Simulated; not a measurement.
input.yaml

```yaml
crystal:
  lattice:
    - [2.3470572277, 0.0, 0.0]
    - [0.0, 2.3470572277, 0.0]
    - [0.0, 0.0, 2.3470572277]
  atoms:
    - { symbol: Ni, position: [0.0, 0.0, 0.0], spin: 0.572 }
hamiltonian:
  xc: revpbe
  pseudopotentials:
    kind: paw
    paw:
      Ni: "pseudopotentials/Ni.paw"
basis:
  ecutwfc: 420
  fft_grid_basis: typed
kpoints:
  mp_grid: { grid: [22, 22, 22], shift: [0, 0, 0] }
magnetization:
  spin_polarized: true
scf:
  occupations: { method: fermi_dirac, width: 0.05 }
```

Output

```
Engine: dft, aarch64-unknown-linux-gnu
Pseudopotentials: kind: paw
Pseudopotential: Ni, paw, valence charge 18, recommended cutoff 420 eV (normal) 
Functional definition: revPBE
  parameter kappa = 1.245
  parameter beta = 0.06672455060314922
  exchange = pbe_x(kappa = kappa, mu = beta*pi^2/3)
  correlation = pbe_c(beta = beta)
Crystal: 1 atoms, lattice volume = 12.929 Å³
Basis set: ecut = 420 eV, 251 PW (Γ)
Bands: 14, of which v1, the nominal top of the filled ones, is band 9 counted from 1 (8 counted from 0)
Symmetry: 48 space group operations
Space group: Pm-3m (ITA 221), of the structure as read, at distance tolerance 2.3e-5 Å
Magnetic group: BNS 221.92 (UNI 1594), of the structure as read, at distance tolerance 2.3e-5 Å
k-points: 364 of 10648
Non-local potential: Ni, projectors of the file, l = 0: 3, l = 1: 2, l = 2: 3, l = 3: 1
PAW form: soft (Blöchl's): semilocal exchange-correlation on the pseudo side does not see the compensation charge
PAW frozen core: Ni, regenerated for the run's functional, and the local potential with it (the file was generated under x = pbe(κ = 0.804, μ = 0.2195149727645171), c = pbe(β = 0.06672455060314922))
PAW one-centre angular grid: Ni, 590 points (default); XC on 64 Gauss nodes
Initial density: superposition of atomic densities (chi_scale 0.1, normalization cell)
Starting moments: Σ|m| = 0.572 μB on 1 of 1 site
Initial wavefunctions: pseudopotential atomic-orbital guess
Functional: x = revpbe(κ = 1.245, μ = 0.2195149727645171), c = pbe(β = 0.06672455060314922)
iter 1 solved again at ethr=4.78e-4 eV; its pass at ethr=3.10e-3 eV (dr2=8.61e-2 eV) is discarded
SCF iter   1: F=—  HF=-5841.587238 eV  |F-HF|=—  |Δ(HF+E_count)|=         —  Δρ=7.04e-2 (↑4.19e-2 ↓7.04e-2)  dr2=8.85e-2  dr2_m=3.62e-1  M=0.869 μB ∫|m|=0.892 μB  β_m=0.30  ethr=4.78e-4  ⟨swp⟩=1.0  Hψ=68292  notcnv=0
Mixer restart at iter 1: flushing history
SCF iter   2: F=—  HF=-5841.776995 eV  |F-HF|=—  |Δ(HF+E_count)|=   1.90e-1  Δρ=4.85e-2 (↑4.85e-2 ↓1.92e-2)  dr2=6.01e-2  dr2_m=1.31e-1  M=0.822 μB ∫|m|=0.849 μB  β_m=0.43  ethr=4.78e-4  ⟨swp⟩=2.6  Hψ=16723  notcnv=0
SCF iter   3: F=—  HF=-5842.217525 eV  |F-HF|=—  |Δ(HF+E_count)|=   4.41e-1  Δρ=1.91e-2 (↑1.91e-2 ↓1.04e-2)  dr2=7.52e-3  dr2_m=2.48e-2  M=0.784 μB ∫|m|=0.817 μB  β_m=0.58  ethr=3.34e-4  ⟨swp⟩=2.7  Hψ=20476  notcnv=0
SCF iter   4: F=—  HF=-5842.493324 eV  |F-HF|=—  |Δ(HF+E_count)|=   2.76e-1  Δρ=1.77e-2 (↑1.68e-2 ↓1.77e-2)  dr2=9.04e-2  dr2_m=1.90e-4  M=0.715 μB ∫|m|=0.754 μB  β_m=0.79  ethr=4.18e-5  ⟨swp⟩=2.0  Hψ=15475  notcnv=0  defer=62
SCF iter   5: F=—  HF=-5842.600286 eV  |F-HF|=—  |Δ(HF+E_count)|=   1.07e-1  Δρ=1.06e-2 (↑5.21e-3 ↓1.06e-2)  dr2=1.91e-2  dr2_m=1.01e-3  M=0.658 μB ∫|m|=0.700 μB  β_m=0.90  ethr=4.18e-5  ⟨swp⟩=2.4  Hψ=20924  notcnv=0  defer=80
SCF iter   6: F=—  HF=-5842.609408 eV  |F-HF|=—  |Δ(HF+E_count)|=   9.12e-3  Δρ=3.51e-3 (↑5.37e-4 ↓3.51e-3)  dr2=8.88e-4  dr2_m=4.12e-4  M=0.627 μB ∫|m|=0.669 μB  β_m=0.95  ethr=4.18e-5  ⟨swp⟩=2.4  Hψ=20962  notcnv=0  defer=273
SCF iter   7: F=—  HF=-5842.609594 eV  |F-HF|=—  |Δ(HF+E_count)|=   1.86e-4  Δρ=1.14e-3 (↑2.11e-4 ↓1.14e-3)  dr2=1.34e-4  dr2_m=2.97e-5  M=0.619 μB ∫|m|=0.660 μB  β_m=0.97  ethr=4.93e-6  ⟨swp⟩=1.7  Hψ=12236  notcnv=0  defer=273
SCF iter   8: F=—  HF=-5842.609591 eV  |F-HF|=—  |Δ(HF+E_count)|=   3.05e-6  Δρ=1.61e-4 (↑1.30e-4 ↓1.61e-4)  dr2=6.66e-6  dr2_m=1.32e-7  M=0.616 μB ∫|m|=0.656 μB  β_m=0.99  ethr=7.43e-7  ⟨swp⟩=2.2  Hψ=13315  notcnv=0  defer=274
SCF iter   9: F=—  HF=-5842.609591 eV  |F-HF|=—  |Δ(HF+E_count)|=   2.28e-7  Δρ=1.03e-4 (↑3.46e-5 ↓1.03e-4)  dr2=1.50e-6  dr2_m=1.54e-7  M=0.616 μB ∫|m|=0.657 μB  β_m=0.88  ethr=3.70e-8  ⟨swp⟩=2.1  Hψ=13894  notcnv=0  defer=273
SCF iter  10: F=—  HF=-5842.609591 eV  |F-HF|=—  |Δ(HF+E_count)|=   1.26e-7  Δρ=2.71e-5 (↑6.73e-6 ↓2.71e-5)  dr2=8.93e-8  dr2_m=1.42e-8  M=0.616 μB ∫|m|=0.657 μB  β_m=0.94  ethr=8.33e-9  ⟨swp⟩=1.6  Hψ=12050  notcnv=0  defer=273
SCF iter  11: F=—  HF=-5842.609591 eV  |F-HF|=—  |Δ(HF+E_count)|=   3.24e-9  Δρ=6.31e-6 (↑1.02e-6 ↓6.31e-6)  dr2=3.81e-9  dr2_m=1.01e-9  M=0.616 μB ∫|m|=0.657 μB  β_m=0.95  ethr=4.96e-10  ⟨swp⟩=1.9  Hψ=12389  notcnv=0  defer=273
SCF iter  12: F=-5842.609591 eV  HF=-5842.609591 eV  |F-HF|=1.82e-11  |Δ(HF+E_count)|=  2.04e-10  Δρ=3.66e-7 (↑1.88e-7 ↓3.66e-7)  dr2=2.59e-11  dr2_m=1.09e-12  M=0.616 μB ∫|m|=0.657 μB  ethr=2.12e-11  ⟨swp⟩=1.5  Hψ=27987  notcnv=0
SCF 1 converged in 12 iterations: F = -5842.609591 eV  dr2 = 2.59e-11
SCF converged after 12 iterations
Magnetization: 0.6160 μB (9.3080 up, 8.6920 down)
Absolute magnetization: 0.6568 μB (∫|ρ↑−ρ↓|, with the PAW one-centre terms)
Spin contamination: 0.0040 ħ² per cell (⟨S²⟩ above its minimum at these occupations)
Per-site moments (μB) at R_I (Å): [(0.6338606495987934, 0.9681611064262501)]
Free energy (F): -5842.609591 eV
Harris-Foulkes:  -5842.609591 eV  (|F-HF|=1.82e-11)
Internal energy: -5842.592150 eV  (E = F + TS)
E sigma→0 (E₀):  -5842.600870 eV
Entropy (-TS):   -0.017441 eV (-17.441 meV/atom)
Fermi energy:    14.660127 eV
--- Per-component energies (eV) ---
  E_band       = -342.637550
  E_kinetic    = 281.684106
  E_local      = -3821.333603  (includes V_loc(G=0)·N_el)
  E_nonlocal   = 639.148307
  E_hartree    = 1598.014782
  E_xc         = -83.584991
  E_vxc        = -107.584212  (∫ρ·V_xc dr)
  E_paw        = -1636.496955  (= ΣΔE_a)
  E_vpaw       = -530.581841  (= ΣTr[D̂ρ^β])
  E_aug_tail   = 0.000539  (compensation charges beyond the density's cutoff)
  E_ewald      = -2819.992853
  E_core_change = -0.031482  (= ΣΔE_core)
  E_smearing   = -0.017441  (= −TS)
  E_closure    = -0.000000  (closes the sum)
  Σ components = -5842.609591   (vs F -5842.609591, Δ=0.00e0)
```

Time and hardware: the run behind this needed 6.7 s (wall time) on 2 threads of Arm Neoverse V1. The host was shared, so the time is rough. The program was a development build.
